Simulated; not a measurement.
This Cu₃Ni structure is the end of a relaxation. The cell was found from a structure generator's guess, not taken from experiment.

All numbers below come from DFT PBE, scalar-relativistic, plane waves, PAW. Cutoff 420 eV, Γ-centred mesh, Gaussian smearing, no spin polarisation.

```
Cu Ni
1.0
     2.53200    0.00000    0.00000
    -1.26600    2.19277    0.00000
     0.00000    0.00000    8.38179
Cu Ni
3 1
Direct
  0.33333 0.66667 0.74658
  0.33333 0.66667 0.25342
  0.66667 0.33333 0.00000
  0.66667 0.33333 0.50000
```

Energies over the elements count from the elements' standard structures at the same level, with no fitted energy shifts.

(1) Find its symmetry and describe it.

(2) What is its formation energy per atom?

(3) Is it a metal?

Results:

(1) P-6m2 (No. 187), with Cu and Ni ordered on hcp sites. Conventional cell: a = 2.532 Å, c = 8.382 Å. Around Cu on a site of symmetry 3m lie 3 Ni at 2.53 Å and 9 Cu at 2.53–2.58 Å; around Cu on a site of symmetry -6m2 lie 12 Cu at 2.53–2.58 Å; around Ni lie 6 Cu at 2.53 Å and 6 Ni at 2.53 Å.

(2) +0.02 eV/atom. The formation energy is too near zero to say whether this cell lies below the elements.

(3) Yes, bands cross the Fermi level on the 24×24×6 mesh.

The last run used a 24×24×6 mesh (in the run's order of axes) for its 4-atom cell and Gaussian smearing of 0.10 eV. The k mesh leaves some 4 meV/atom of noise in the energy of each metallic cell. Trial moments died out on the coarse mesh, so the last step has no spin; another magnetic start might hold. A structure relaxed within its symmetry needn't be a true minimum.

Wall times with 4 atoms in the input, where recorded: PBE single point, 50 s; PBE cell relaxation (2 runs), 3.8 to 7.3 min each. They ran on one thread of Intel Xeon at 2.5 GHz (Skylake/Cascade Lake). Launch command: `dft run input.yaml --threads 1 --pin off --max-ram 2560MiB --backend cpu --events-out ev --progress --plain --runs-dir out`. The times give a sense of scale, and aren't a controlled comparison. The hosts were shared, and the program was a development build.
